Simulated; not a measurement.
# Two self-consistent states of CuF2, rutile type

An SCF can end in more than one state. Here CuF2, rutile type, a borrowed structure type, volume estimated, is run from each state found earlier: which lies lowest, and what else changes?

Method: DFT, PBE, with U_eff = 4.87 eV on Cu d, plane waves, PAW.

### 1 The system as given

It takes space group P4_2/mnm (No. 136, tetragonal). The conventional cell has a = 4.722 Å, b = 4.722 Å, c = 3.104 Å, α = 90.00°, β = 90.00°, γ = 90.00°. Around Cu (site symmetry mmm) lie 6 F at 2.03 Å. F (site symmetry m2m) is surrounded by 3 Cu at 2.03 Å.

Its coordinates follow in the input file.

The states: A, Cu1 up, Cu2 up (collinear spin); B, Cu1 down, Cu2 up (collinear spin). Each run reads its own saved solution as saved_state.

### 2 State A: the run

input.yaml reads:

```yaml
crystal:
  lattice:
    - [4.72155396, 0.0, 0.0]
    - [0.0, 4.72155396, 0.0]
    - [0.0, 0.0, 3.10372141]
  atoms:
    - { symbol: Cu, position: [0.0, 0.0, 0.0], spin: 1.0 }
    - { symbol: Cu, position: [0.5, 0.5, 0.5], spin: 1.0 }
    - { symbol: F, position: [0.304, 0.304, 0.0] }
    - { symbol: F, position: [0.696, 0.696, 0.0] }
    - { symbol: F, position: [0.804, 0.196, 0.5] }
    - { symbol: F, position: [0.196, 0.804, 0.5] }
  symmetry: { detect: false, time_reversal: true }
kpoints:
  mp_grid: { grid: [5, 5, 8], shift: [0, 0, 0] }
magnetization:
  spin_polarized: true
scf:
  occupations: { method: fermi_dirac, width: 0.0204 }
  lower_state_search: "off"
  max_iter: 200
hamiltonian:
  pseudopotentials: { kind: paw }
  xc: pbe
  hubbard:
    projectors: all-electron-ortho-atomic
    sites: [{ species: Cu, l: d, u_eff: 4.87 }]
basis:
  ecutwfc: 420
  fft_grid_basis: typed
output:
  forces: true
  stress: true
  eigenvalues: true
  bader: true
  populations: true
  elf: true
  write_potential: true
  volumetric_format: npy
  dos:
    e_range: [-12, 8]
    de: 0.05
    projected: { site_lists: { Cu: [Cu], F: [F] } }
checkpoint:
  read: saved_state
```

The program printed (excerpt; [...] marks lines left out):

```text
Warning: checkpoint.read: basis.xc_grid differs: saved 1, current 2 (points along each axis for each point of the dense box; where the key is left out runs that use forces, runs that use the stress, dielectric runs by a finite field, finite-displacement phonons, runs of [...]
Warning: RAYON_NUM_THREADS=1 ignored (pool sized by the plan → 1); use --threads N
Cu: projections on atomic orbitals take those of the free atom [Ne] 3s2 3p6 3d10 4s1, of charge +0.00 (hamiltonian.pseudopotentials.projection_atoms); the dataset's partial waves leave at most 2.0e-6 of an orbital's norm unspanned inside its sphere
F: projections on atomic orbitals take those of the free atom [He] 2s2 2p5, of charge +0.00 (hamiltonian.pseudopotentials.projection_atoms); the dataset's partial waves leave at most 1.6e-8 of an orbital's norm unspanned inside its sphere
[...]
Pseudopotentials: kind: paw
Pseudopotential: Cu, paw, valence charge 19, recommended cutoff 420 eV (normal), Cu.paw
Pseudopotential: F, paw, valence charge 7, recommended cutoff 420 eV (normal), F.paw
Functional definition: PBE
[...]
Crystal: 6 atoms, lattice volume = 69.191 Å³
Basis set: ecut = 420 eV, 1363 PW (Γ), exchange–correlation on 64×64×48 points (8 copies of the dense FFT grid, shifted against one another)
Bands: 41, of which v1, the nominal top of the filled ones, is band 33 counted from 1 (32 counted from 0)
Symmetry: 1 space group operations
k-points: 101 of 200 (time reversal used)
[...]
Starting moments: Σ|m| = 2 μB on 2 of 6 sites; this step starts from the density that it was given
[...]
Per-site moments (μB) at R_I (Å): [(0.8179268704303293, 0.8373316199718325), (0.8179232070705754, 0.8373316199718327), (0.08040827357410342, 0.8373316199718325), (0.08040827372304406, 0.8373316199718327), (0.08040884569578413, 0.8373316199718327), (0.08040884357462216, 0.8373316199718327)]
Free energy (F): -16479.898940 eV
[...]
E sigma→0 (E₀):  -16479.898940 eV
Fermi energy:    5.724385 eV
[...]
--- Forces (eV/Å), atoms counted from 1 ---
  atom   1  Cu    -0.00000003    -0.00000003     0.00000001
  atom   2  Cu    -0.00000001    -0.00000001    -0.00000001
  atom   3  F     -0.75306372    -0.75304615     0.00167662
  atom   4  F      0.75306372     0.75304615    -0.00167663
  atom   5  F     -0.75306564     0.75303824    -0.00171154
  atom   6  F      0.75306564    -0.75303824     0.00171154
[...]
--- Stress (GPa, compression-positive) ---
       -0.846979       0.000103       0.000063
        0.000072      -0.846887      -0.017609
        0.000027      -0.017675      12.718061
  P = ⅓ Tr σ = 3.6747 GPa (36.747 kbar)
--- Band table (eV; the first three rows and the last of 202) ---
[...]
Occupation matrices written to <dir>
--- Löwdin populations: 6 sites ---
  site symbol       q [e]    m [muB]
     0     Cu     17.5862     0.7959
     1     Cu     17.5862     0.7959
     2      F      7.6367     0.0971
     3      F      7.6367     0.0971
     4      F      7.6367     0.0971
     5      F      7.6367     0.0971
  spilling = 0.004251 (of n_electrons = 66.000000)
--- Bader charges: 6 sites ---
  site symbol  charge [e]  shift [e]    m [muB]
     0     Cu      1.4190     0.0044     0.8340
     1     Cu      1.4190     0.0044     0.8340
     2      F     -0.7095     0.0022     0.0830
     3      F     -0.7095     0.0022     0.0830
     4      F     -0.7095     0.0022     0.0830
     5      F     -0.7095     0.0022     0.0830
  estimated error of the sums over rays = 1.2e-4 e
```

Wall time 2.9 min (1 thread of an Arm CPU, shared host); peak memory 0.67 GiB.

### 3 What state A looks like

States per cell by energy window, from dos.tsv and pdos.tsv (tetrahedra; eV from the Fermi level):

| from | to | total | up | down | Cu d | F p |
| --- | --- | --- | --- | --- | --- | --- |
| -8.0 | -7.0 | 1.22 | 1.22 | 0.00 | 0.84 | 0.35 |
| -7.0 | -6.0 | 2.42 | 1.92 | 0.50 | 1.18 | 1.11 |
| -6.0 | -5.0 | 8.56 | 4.64 | 3.92 | 4.65 | 3.64 |
| -5.0 | -4.0 | 8.42 | 3.56 | 4.84 | 5.47 | 2.77 |
| -4.0 | -3.0 | 6.15 | 3.03 | 3.12 | 2.07 | 3.90 |
| -3.0 | -2.0 | 10.70 | 5.33 | 5.38 | 2.27 | 8.29 |
| -2.0 | -1.0 | 3.66 | 2.20 | 1.46 | 1.34 | 2.25 |
| -1.0 | 0.0 | 0.88 | 0.10 | 0.78 | 0.36 | 0.51 |
| 0.0 | 1.0 | 0.24 | 0.00 | 0.24 | 0.21 | 0.02 |
| 1.0 | 2.0 | 1.76 | 0.00 | 1.76 | 1.38 | 0.33 |
| 2.0 | 3.0 | 0.00 | 0.00 | 0.00 | 0.00 | 0.00 |
| 3.0 | 4.0 | 0.01 | 0.01 | 0.00 | 0.00 | 0.00 |

On the mesh the valence top lies at -0.56 eV and the conduction bottom at 0.51 eV on this scale.

By element, from the tables in the log (a charge is positive for electrons lost): Löwdin charges also hold the electrons that the projection spills.

| element | atoms | Bader charge (e) | Bader volume (Å³) | Löwdin charge (e) | Bader moment, size (μB) |
| --- | --- | --- | --- | --- | --- |
| Cu | 2 | +1.42 | 9.1 | +1.41 | 0.83 |
| F | 4 | -0.71 | 12.8 | -0.64 | 0.08 |

Löwdin charges rest on a small set of atomic orbitals that misses 0.4 % of the electrons, so they need not add up to the cell's charge and can differ from Bader's even in sign.

Eigenvalues of the corrected shells' occupation matrices:

| atom | shell | spin | eigenvalues |
| --- | --- | --- | --- |
| Cu1 | d | up | 0.99 0.99 1.00 1.00 1.00 |
| Cu1 | d | down | 0.20 0.99 1.00 1.00 1.00 |
| Cu2 | d | up | 0.99 0.99 1.00 1.00 1.00 |
| Cu2 | d | down | 0.20 0.99 1.00 1.00 1.00 |

The main site moments: Cu1 up, Cu2 up.

### 4 State B: the run

input.yaml, as its differences from that of step 2:

```diff
@@ -15,2 +15,16 @@
   mp_grid: { grid: [5, 5, 8], shift: [0, 0, 0] }
+  band_path:
+    path:
+      - [0.0, 0.0, 0.0]
+      - [0.0, 0.5, 0.0]
+      - [0.5, 0.5, 0.0]
+      - [0.0, 0.0, 0.0]
+      - [0.0, 0.0, 0.5]
+      - [0.0, 0.5, 0.5]
+      - [0.5, 0.5, 0.5]
+      - [0.0, 0.0, 0.5]
+      - [0.0, 0.5, 0.0]
+      - [0.0, 0.5, 0.5]
+      - [0.5, 0.5, 0.0]
+    npoints: 6
 magnetization:
```

The program printed (excerpt; [...] marks lines left out):

```text
Warning: checkpoint.read: basis.xc_grid differs: saved 1, current 2 (points along each axis for each point of the dense box; where the key is left out runs that use forces, runs that use the stress, dielectric runs by a finite field, finite-displacement phonons, runs of [...]
Warning: RAYON_NUM_THREADS=1 ignored (pool sized by the plan → 1); use --threads N
Cu: projections on atomic orbitals take those of the free atom [Ne] 3s2 3p6 3d10 4s1, of charge +0.00 (hamiltonian.pseudopotentials.projection_atoms); the dataset's partial waves leave at most 2.0e-6 of an orbital's norm unspanned inside its sphere
F: projections on atomic orbitals take those of the free atom [He] 2s2 2p5, of charge +0.00 (hamiltonian.pseudopotentials.projection_atoms); the dataset's partial waves leave at most 1.6e-8 of an orbital's norm unspanned inside its sphere
[...]
[... 4 set-up lines as earlier in the session ...]
[...]
Crystal: 6 atoms, lattice volume = 69.191 Å³
[...]
WARN: the starting moments were not kept: 1 of 2 ended reversed and 1 kept their direction, counting a site from 0.1 of the cell's largest site moment. The largest reversed, site 0 (counted from 0, in the order of the report's site_moments_mub), started with +1.0 μB and closes at -8.0e-1 [...]
  atom   2  Cu    -0.00000001    -0.00000001     0.00000000
  atom   3  F     -0.77302878    -0.77302871     0.00001310
  atom   4  F      0.77302878     0.77302871    -0.00001310
  atom   5  F     -0.77303359     0.77302706     0.00069127
  atom   6  F      0.77303359    -0.77302705    -0.00069127
[...]
--- Stress (GPa, compression-positive) ---
       -1.066856      -0.000490      -0.003527
       -0.000510      -1.066844       0.003263
       -0.003567       0.003257      12.780864
  P = ⅓ Tr σ = 3.5491 GPa (35.491 kbar)
--- Band table (eV; the first three rows and the last of 202) ---
[...]
Occupation matrices written to <dir>
--- Löwdin populations: 6 sites ---
  site symbol       q [e]    m [muB]
     0     Cu     17.5906    -0.7781
     1     Cu     17.5906     0.7781
     2      F      7.6349    -0.0314
     3      F      7.6349    -0.0314
     4      F      7.6349     0.0314
     5      F      7.6349     0.0314
  spilling = 0.004229 (of n_electrons = 66.000000)
--- Bader charges: 6 sites ---
  site symbol  charge [e]  shift [e]    m [muB]
     0     Cu      1.4159     0.0044    -0.8071
     1     Cu      1.4158     0.0044     0.8071
     2      F     -0.7079     0.0022    -0.0297
     3      F     -0.7079     0.0022    -0.0297
     4      F     -0.7079     0.0022     0.0297
     5      F     -0.7079     0.0022     0.0297
  estimated error of the sums over rays = 1.2e-4 e
```

Wall time 3.6 min (1 thread of an Arm CPU, shared host); peak memory 0.71 GiB.

### 5 State B: levels and charges

States per cell by energy window, from dos.tsv and pdos.tsv (tetrahedra; eV from the Fermi level):

| from | to | total | up | down | Cu d | F p |
| --- | --- | --- | --- | --- | --- | --- |
| -8.0 | -7.0 | 2.00 | 1.00 | 1.00 | 1.39 | 0.56 |
| -7.0 | -6.0 | 3.04 | 1.52 | 1.52 | 1.21 | 1.64 |
| -6.0 | -5.0 | 8.84 | 4.42 | 4.42 | 5.08 | 3.55 |
| -5.0 | -4.0 | 7.85 | 3.92 | 3.92 | 4.66 | 3.00 |
| -4.0 | -3.0 | 6.69 | 3.35 | 3.35 | 2.57 | 3.96 |
| -3.0 | -2.0 | 10.02 | 5.01 | 5.01 | 1.88 | 8.00 |
| -2.0 | -1.0 | 3.03 | 1.51 | 1.51 | 1.18 | 1.79 |
| -1.0 | 0.0 | 0.53 | 0.27 | 0.27 | 0.22 | 0.31 |
| 0.0 | 1.0 | 0.16 | 0.08 | 0.08 | 0.13 | 0.02 |
| 1.0 | 2.0 | 1.84 | 0.92 | 0.92 | 1.46 | 0.35 |
| 2.0 | 3.0 | 0.00 | 0.00 | 0.00 | 0.00 | 0.00 |
| 3.0 | 4.0 | 0.02 | 0.01 | 0.01 | 0.00 | 0.00 |

On the mesh the valence top lies at -0.79 eV and the conduction bottom at 0.77 eV on this scale.

By element, from the tables in the log (a charge is positive for electrons lost): Löwdin charges also hold the electrons that the projection spills.

| element | atoms | Bader charge (e) | Bader volume (Å³) | Löwdin charge (e) | Bader moment, size (μB) |
| --- | --- | --- | --- | --- | --- |
| Cu | 2 | +1.42 | 9.1 | +1.41 | 0.81 |
| F | 4 | -0.71 | 12.8 | -0.63 | 0.03 |

Löwdin charges rest on a small set of atomic orbitals that misses 0.4 % of the electrons, so they need not add up to the cell's charge and can differ from Bader's even in sign.

Occupation eigenvalues of the Hubbard shells:

| atom | shell | spin | eigenvalues |
| --- | --- | --- | --- |
| Cu1 | d | up | 0.20 1.00 1.00 1.00 1.00 |
| Cu1 | d | down | 0.99 0.99 1.00 1.00 1.00 |
| Cu2 | d | up | 0.99 0.99 1.00 1.00 1.00 |
| Cu2 | d | down | 0.20 1.00 1.00 1.00 1.00 |

The main site moments: Cu1 down, Cu2 up.

### 6 The states side by side

| state | free energy (meV/atom) | largest site moment (μB) | size of the net moment (μB/cell) | gap (eV) | pressure (GPa) | largest force (eV/Å) | SCF cycles |
| --- | --- | --- | --- | --- | --- | --- | --- |
| A | 3.6 | 0.82 | 2.00 | 1.07 | 3.7 | 1.06 | 11 |
| B | 0.0 | 0.80 | 0.00 | 1.51 | 3.5 | 1.09 | 15 |

**Reading.** State B wins by 3.6 meV per atom over A. Gaps that take in a band path and gaps read on the mesh alone aren't sampled alike. Every run converged, so convergence alone does not show that a state is the lowest.
